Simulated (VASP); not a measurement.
Input of a VASP 6.6.1 run:

The input INCAR:

```
SYSTEM = Be2C
PREC = Accurate ; ENCUT = 520
EDIFF = 1E-7 ; ISMEAR = 1
SIGMA = 0.15 ; LREAL = .False.
LASPH = .True. ; NELM = 60
ALGO = Normal ; ISIF = 2
LWAVE = .False. ; LCHARG = .False.
GGA = PE ; NBANDS = 17
```

KPOINTS

```
Automatic mesh
0
Gamma
  5 5 3
  0 0 0
```

The input POSCAR:

```
Be2C
1.0
   -2.1400940000     -0.1292830000      2.1005490000
    2.2200810000      0.0419840000      2.1805360000
    0.1712670000      4.4697370000     -0.0872990000
Be C
4 2
Direct
   -0.0619202134      0.4799358701      0.3099920961
    0.5190928308      0.0507595312      0.7203967013
    0.0882673445      0.5067251839      0.7896469338
    0.9761410050      0.9992329776      1.0797430901
    0.4463658786     -0.1649024050      0.2197249598
    0.5016446735      0.5775324763      0.5059344666
```

Potentials or basis: VASP PAW PBE potentials, release 64 (Be, C).

Run with:

```sh
$ cat potpaw_PBE.64/Be/POTCAR potpaw_PBE.64/C/POTCAR > POTCAR
$ mpirun -np 1 vasp_std > vasp.out
```

(1) Predict the pressure.

(2) Predict the band gap on the k mesh.

(3) What does it give for the largest force?

Results:

(1) 22.0 GPa.

(2) none (metal or under the smearing width).

(3) 3.194 eV/Å.

Caveat: the k mesh is coarse (spacing up to 0.47 Å⁻¹), so the values aren't converged; so large a pressure means that the cell lies far from this level's equilibrium, or that cutoff or potentials fall short.

Cost: the PBE single point behind this (6 atoms in its input) took 16 s (wall time) on one MPI rank of Intel Xeon 6975P-C (Granite Rapids). The host was shared with other jobs, which can slow a run.
